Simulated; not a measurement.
## CaSb: reading a single point

```yaml
crystal:
  lattice:
    - [3.47282, 0.00063, 0.00117]
    - [0.00063, 3.47219, 0.00230]
    - [0.00117, 0.00230, 3.46991]
  atoms:
    - { symbol: Ca, position: [0.06660, 0.00679, 0.00375] }
    - { symbol: Sb, position: [0.51017, 0.53484, 0.47972] }
```

Method: PBEsol, spin-orbit coupling; PAW, plane waves to 420 eV, 5×5×5 (shifted by 0, 0, 0.5 steps) mesh, fermi-dirac occupations (width 0.1 eV), atoms fixed.

The state carries no moments; the state need not be the lowest.

Is it stable against the elements?

-0.34 eV an atom against the elements' usual phases (free molecules for gases, crystals otherwise, with no correction for O₂ or N₂), so it is bound against them; other compounds may still compete. Relaxing would lower it.

Which element gives electrons and which takes them?

Bader charges in e: Ca +1.13, Sb -1.13. In the mean Ca gives up most and Sb takes most.

What does the stress say?

The pressure is 25.0 GPa (compression positive), so with the atoms held at these fractions the cell would first expand; the forces are large, so a full relaxation may end otherwise. The principal stresses 20.9, 24.0, 30.2 GPa differ, so its shape would change too.

Which atom feels the largest force, and which way?

The largest is on Sb2 (and as large on other atoms): 1.49 eV/Å, components (1.22, -0.65, 0.56). It makes 158° with the line to a nearest neighbour, Ca1 at 2.79 Å, pointing away from it.

What happens at the Fermi level?

It is a metal, with about 0.94 states/eV a cell as the mean within 0.25 eV of the Fermi level.

Origin: a known structure type with other elements, at an estimated volume, so it need not be a known compound. Caveats: the k mesh is coarse if the cell is a metal; atoms or cell far from equilibrium.

The run behind this (2 atoms in its input) took 17 s on 2 threads (processor not recorded). The program was a development build.
